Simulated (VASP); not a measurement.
# Ge: elastic tensor from stress against strain

Ge, Fd-3m (no. 227), 2 atoms in the cell. R2SCAN, elastic tensor from stress against strain; PAW potentials Ge_d (PBE set).

Geometry: relaxed with this functional; Strain step: 0.005.

## Input

INCAR:
```
SYSTEM = Ge
PREC = Accurate
ENCUT = 560
EDIFF = 1E-7
ISMEAR = 0
SIGMA = 0.02
LREAL = .False.
LASPH = .True.
ALGO = Normal
NELM = 120
LWAVE = .False.
LCHARG = .False.
METAGGA = R2SCAN
LMIXTAU = .True.
ISIF = 2
KPAR = 4
IBRION = 2
NSW = 30
EDIFFG = -0.002
```

KPOINTS:
```
Automatic mesh
0
Gamma
  12 12 12
  0 0 0
```

POSCAR.step1:
```
Ge
 1.0000000000000000
     0.0000000000000000    2.8388464003774123    2.8388464003774123
     2.8246521683755255    0.0000000000000000    2.8388464003774123
     2.8246521683755255    2.8388464003774123    0.0000000000000000
 Ge
   2
Direct
  0.7499999999999999  0.7499999999999999  0.7500000000000000
  0.5000000000000000  0.5000000000000000  0.5000000000000000
```

POSCAR.step2:
```
Ge
 1.0000000000000000
     0.0000000000000000    2.8388464003774123    2.8388464003774123
     2.8530406323792992    0.0000000000000000    2.8388464003774123
     2.8530406323792992    2.8388464003774123    0.0000000000000000
 Ge
   2
Direct
  0.7499999999999999  0.7499999999999999  0.7499999999999999
  0.5000000000000000  0.5000000000000000  0.5000000000000000
```

POSCAR.step3:
```
Ge
 1.0000000000000000
     0.0000000000000000    2.8317492843764689    2.8317492843764689
     2.8388464003774123   -0.0070971160009435    2.8388464003774123
     2.8388464003774123    2.8388464003774123   -0.0070971160009435
 Ge
   2
Direct
  0.7500000000000000  0.7499999999999999  0.7499999999999999
  0.5000000000000000  0.4999999999999999  0.5000000000000000
```

POSCAR.step4:
```
Ge
 1.0000000000000000
     0.0000000000000000    2.8459435163783557    2.8459435163783557
     2.8388464003774123    0.0070971160009435    2.8388464003774123
     2.8388464003774123    2.8388464003774123    0.0070971160009435
 Ge
   2
Direct
  0.7500000000000000  0.7500000000000001  0.7499999999999998
  0.4999999999999999  0.4999999999999999  0.5000000000000001
```

Commands (each step's output is kept before the next begins):
```
cat potpaw_PBE.64/Ge_d/POTCAR > POTCAR
cp POSCAR.step1 POSCAR
mpirun -np 4 vasp_std > vasp.out
rm WAVECAR CHG
cp POSCAR.step2 POSCAR
mpirun -np 4 vasp_std > vasp.out
rm WAVECAR CHG
cp POSCAR.step3 POSCAR
mpirun -np 4 vasp_std > vasp.out
rm WAVECAR CHG
cp POSCAR.step4 POSCAR
mpirun -np 4 vasp_std > vasp.out
```

## Result

- Bulk modulus (GPa): 71.5
- Shear modulus (GPa): 54.2
- Lowest eigenvalue of the elastic tensor (GPa): 65.0

Elastic tensor (GPa):

|  | xx | yy | zz | yz | xz | xy |
|---|---|---|---|---|---|---|
| xx | 126.6 | 44.0 | 44.0 | 0.0 | 0.0 | 0.0 |
| yy | 44.0 | 126.6 | 44.0 | 0.0 | 0.0 | 0.0 |
| zz | 44.0 | 44.0 | 126.6 | 0.0 | 0.0 | 0.0 |
| yz | 0.0 | 0.0 | 0.0 | 65.0 | 0.0 | 0.0 |
| xz | 0.0 | 0.0 | 0.0 | 0.0 | 65.0 | 0.0 |
| xy | 0.0 | 0.0 | 0.0 | 0.0 | 0.0 | 65.0 |

Limits: the cell was relaxed beforehand at a higher cutoff and on a dense mesh; whether these settings would do for relaxing it wasn't tried.

VASP 6.6.1 took 832 s on 4 cores (Intel Xeon Platinum 8259CL @ 2.50GHz (Skylake/Cascade Lake)), a shared host.
